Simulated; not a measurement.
# Sn₂GeO₃ (P2_1/m)

All numbers below come from DFT PBE, scalar-relativistic, plane waves, PAW.

Plane waves to 420 eV, a k mesh through Γ of 6×4×6 on the computed 12-atom cell and Gaussian smearing (0.02 eV); no spin polarisation.

The structure is relaxed at this level of theory with its symmetry kept, and needn't be the ground state of this composition.

```cif
data_structure
_symmetry_space_group_name_H-M 'P 1'
_symmetry_Int_Tables_number 1
_cell_length_a 4.2481
_cell_length_b 10.2520
_cell_length_c 5.0627
_cell_angle_alpha 90.000
_cell_angle_beta 90.925
_cell_angle_gamma 90.000
_cell_volume 220.46
loop_
_atom_site_label
_atom_site_type_symbol
_atom_site_fract_x
_atom_site_fract_y
_atom_site_fract_z
_atom_site_occupancy
Sn1 Sn 0.75980 0.92014 0.76483 1
Sn2 Sn 0.75980 0.57986 0.76483 1
Sn3 Sn 0.24020 0.42013 0.23517 1
Sn4 Sn 0.24020 0.07987 0.23517 1
Ge1 Ge 0.67999 0.25000 0.81264 1
Ge2 Ge 0.32001 0.75000 0.18736 1
O1 O 0.27080 0.25000 0.97579 1
O2 O 0.24737 0.91023 0.96481 1
O3 O 0.24737 0.58977 0.96481 1
O4 O 0.75263 0.41023 0.03519 1
O5 O 0.75263 0.08977 0.03519 1
O6 O 0.72920 0.75000 0.02421 1
```

Q: Formation energy from the elements' standard states (uncorrected)?

A: -1.191 eV/atom.

Q: Kohn–Sham band gap?

A: 0.91 eV.

Q: Orbital (Löwdin) character of the top 1 eV of the valence band?

A: O 2p 43 %, Sn 5s 23 %, Sn 5p 13 %, Ge 4s 11 %, Ge 4p 8 %.

Q: Orbital (Löwdin) character of the lowest 1 eV of the conduction band?

A: Sn 5p 54 %, Ge 4p 16 %, O 2s 10 %, O 2p 10 %, unprojected 5 %.

The cell holds layers, chains or molecules and no dispersion correction was added, so their binding is poorly described.

The cell was found from a structure generator's guess, not taken from experiment. Kohn–Sham gaps at this level usually fall short of measured ones. Löwdin shares on free-atom orbitals overweight diffuse shells in the empty bands.

Wall times with 12 atoms in the input, where recorded: PBE cell relaxation, 49 s; PBE single point, 87 s. They ran on 4 threads of Intel Xeon Platinum 8259CL (Skylake/Cascade Lake). Launch command: `dft run input.yaml --threads 4 --pin off --max-ram 8192MiB --backend cpu --events-out ev --progress --plain --runs-dir out`. The times give a sense of scale, and aren't a controlled comparison. The hosts were shared with other jobs. The program was a development build.
